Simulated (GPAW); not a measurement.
The system is CuO.

```
CELL_PARAMETERS angstrom
2.55255 0.00000 0.00000
0.00000 2.55255 0.00000
0.00000 0.00000 2.55255
ATOMIC_POSITIONS crystal
Cu 0.00000 0.00000 0.00000
O 0.50000 0.50000 0.50000
```

Measurements of this composition are mostly on another form, of space group No. 15.

* Program: GPAW 26.7.0
* Task: relaxation of cell and atoms
* Functional: TPSS
* Potentials or basis: GPAW PAW data sets (gpaw-data 1.2.1)
* Cutoff: 800 eV
* Basis: pw
* k mesh: 10 × 10 × 10
* Occupations: fermi-dirac, width 0.05 eV
* Spin: no spin polarisation

At the start: pressure 14.8 GPa; volume 8.32 Å³/atom.

Problem. How do energy, volume and symmetry change on relaxing?

Solution. Over 4 steps the energy falls by 25.9 meV/atom and the volume is 8.86 Å³/atom (+6.5 %); space group Pm-3m (No. 221, to 0.05 Å).

Step by step:
```tsv
step	energy change (eV)	largest force (eV/Å)	pressure (GPa)	volume (Å³)
1	0.0000	0.0000	14.84	16.63
2	-0.0230	0.0000	10.53	16.91
3	-0.0513	0.0000	0.81	17.65
4	-0.0518	0.0000	0.05	17.71
```

Final structure:
```
Cu O
1.0
     2.60677    0.00000    0.00000
     0.00000    2.60677    0.00000
     0.00000    0.00000    2.60677
Cu O
1 1
Direct
  0.00000 0.00000 0.00000
  0.50000 0.50000 0.50000
```

Caveat: with this Cu data set, volumes or pressures lay over 1.5 % or 2 GPa off other programs in two to four cells of ten; the real-space grid changes only in steps as the cell moves; the PAW data sets were made with another functional, which shifts forces and pressure a little; an odd number of electrons without spin polarisation forces a metal; a magnetic or distorted state may lie lower; the run has no spin polarisation.

The TPSS cell relaxation behind this (2 atoms in its input) took 6.5 min on one thread of Arm Neoverse V1. The host was shared with other jobs, which can slow a run.
